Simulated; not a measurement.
**Self-consistent states of rocksalt-structured YbN**

All numbers are calculated (PBE+U, U = 8.0 eV, J = 0.7 eV (Liechtenstein form) on Yb f, fully localised double counting, scalar-relativistic datasets, 420 eV, PAW set soft_2, 7×7×7 mesh, Gaussian smearing of 0.05 eV) with a plane-wave PAW code.

```
CELL_PARAMETERS angstrom
0.00000 2.39260 2.39260
2.39260 0.00000 2.39260
4.78520 4.78520 0.00000
ATOMIC_POSITIONS crystal
Yb 0.50000 0.50000 0.25000
N 0.00000 0.00000 0.00000
Yb 0.50000 0.50000 0.75000
N 0.00000 0.00000 0.50000
```

The structure type is one reported for this compound, at the reported volume. The cell shown is twice the primitive one, so that more magnetic patterns fit.

Cell and atoms stay fixed, and the cell was started in 11 ways, without spin–orbit coupling. The starts were built for 13 f electrons on Yb, a formal count that the converged states needn't keep. Starting moments of the plain starts: Yb1 1.00; Yb3 -1.00 μB (atoms counted from 1).

Energies count from the lowest free state found; constrained states (a lock kept on the moments, or spin off) can lie above or below free ones. A natural orbital (eigenvector of a shell's occupation matrix) is counted as filled above 0.75 (0.9 in a metal) and as partly filled from 0.35 up to that; ↑ and ↓ are the spin channels.

| state | reached from | ΔE (meV/atom) | gap (eV) | P (GPa) | cell spin moment (μB) | site spin moments (μB) | shell filling | Hubbard energy (eV/cell) | flags |
| --- | --- | --- | --- | --- | --- | --- | --- | --- | --- |
| 1 | random orbitals: random mixtures, high spin (draw 5); random orbitals: random mixtures, one electron fewer (draw 7); random orbitals: random mixtures, high spin (draw 2); 1 more | 0.0 | 0.10 | 0.9 | 0.00 | Yb 0.98, -0.98 | Yb 7↑ 6↓, 13.00 e; Yb 6↑ 7↓, 13.00 e | 0.40 | – |
| 2 | random orbitals: single harmonics, high spin (draw 4); random orbitals: single harmonics, high spin (draw 6) | 29.0 | 0.05 | 1.2 | 0.00 | Yb 1.00, -1.00 | Yb 7↑ 6↓, 12.98 e; Yb 6↑ 7↓, 12.98 e | 0.28 | – |
| 3 | random orbitals: single harmonics, high spin (draw 1) | 45.3 | 0.03 | 1.3 | 0.00 | Yb 1.00, -1.00 | Yb 7↑ 6↓, 12.97 e; Yb 6↑ 7↓, 12.97 e | 0.23 | – |
| 4 | random orbitals: pairs of harmonics, high spin (draw 3); random orbitals: pairs of harmonics, high spin (draw 8) | 213.0 | metal | 1.0 | 0.00 | Yb 0.98, -0.98 | Yb 7↑ 6↓, 13.00 e; Yb 6↑ 7↓, 13.00 e | 0.47 | mesh too coarse for this metal, possible saddle point |
| 5 | from atoms, default search; from atoms, symmetry kept, no search | 452.0 | metal | 8.8 | 0.00 | under 0.05 | Yb 7↑ 7↓, 13.65 e | 2.43 | starting moments lost |

The lowest free state (state 1) has a gap of 0.10 eV (close to the smearing width). Its natural occupations are Yb1 spin up: 1.00 1.00 1.00 1.00 1.00 1.00 1.00; Yb1 spin down: 0.03 1.00 1.00 1.00 1.00 1.00 1.00; Yb3 spin up: 0.03 1.00 1.00 1.00 1.00 1.00 1.00; Yb3 spin down: 1.00 1.00 1.00 1.00 1.00 1.00 1.00.

State 2 lies 29.0 meV/atom higher, or 0.12 eV per cell. It has a gap of 0.05 eV (close to the smearing width); natural occupations Yb1 spin up: 1.00 1.00 1.00 1.00 1.00 1.00 1.00; Yb1 spin down: 0.01 1.00 1.00 1.00 1.00 1.00 1.00; Yb3 spin up: 0.01 1.00 1.00 1.00 1.00 1.00 1.00; Yb3 spin down: 1.00 1.00 1.00 1.00 1.00 1.00 1.00. Both fill the same number of orbitals in each spin with the same magnetic order, so they differ in which orbitals are filled. The Hubbard term of the energy is 0.40 eV per cell in state 1 and 0.28 eV in state 2. Of the difference of 0.12 eV per cell, the Hubbard term gives -0.11 eV and all other terms 0.23 eV, so the other terms decide the order against the Hubbard term. The other terms are taken on each state's own density, so they aren't the result of a run without U.

State 4 lies 213.0 meV/atom higher, or 0.85 eV per cell. It has no gap on the mesh (a metal); natural occupations Yb1 spin up: 1.00 1.00 1.00 1.00 1.00 1.00 1.00; Yb1 spin down: 0.03 1.00 1.00 1.00 1.00 1.00 1.00; Yb3 spin up: 0.03 1.00 1.00 1.00 1.00 1.00 1.00; Yb3 spin down: 1.00 1.00 1.00 1.00 1.00 1.00 1.00. Both fill the same number of orbitals in each spin with the same magnetic order, so they differ in which orbitals are filled. Its Hubbard energy is 0.47 eV per cell, against 0.40 eV in state 1. The two differ by 0.08 eV, within U times the program's tolerance on the occupations (0.01), so the Hubbard term itself makes little of the difference of 0.85 eV per cell, though U shapes both states.

Every start opposed the Yb moments, so their parallel order wasn't tried.

Opposed moments on the two ions of this cell turn 6 of the 12 nearest magnetic neighbours at 3.38 Å against each other; some of these neighbours are also nearest neighbours of each other, so no collinear order can turn them all.

The lowest state found needn't be the ground state of this level of theory. For metallic states the mesh is coarse, so energy differences carry some meV/atom. Spin–orbit coupling is left out, although for these shells it is strong enough to reorder states. The value of U was drawn from a range and not derived for this compound; another value can change gaps, moments and the order of states. Where a metal has almost no states within the smearing of the Fermi level on this mesh, its moment and stress follow whole counts of k-points and would move on a finer mesh. Gaps are Kohn–Sham gaps over the k-mesh alone and may be smaller between its points.

Time and hardware: 11 timed runs behind this (inputs of 4 atoms) took 5.5 s to 3.8 min of wall time each (median 19 s), on 4 threads of Arm Neoverse V1. Launch command: `dft run input.yaml --threads 4 --pin off --max-ram 6144MiB --backend cpu --events-out ev --progress --plain --runs-dir out`. The hosts were shared, so the times are rough. The program was a development build.
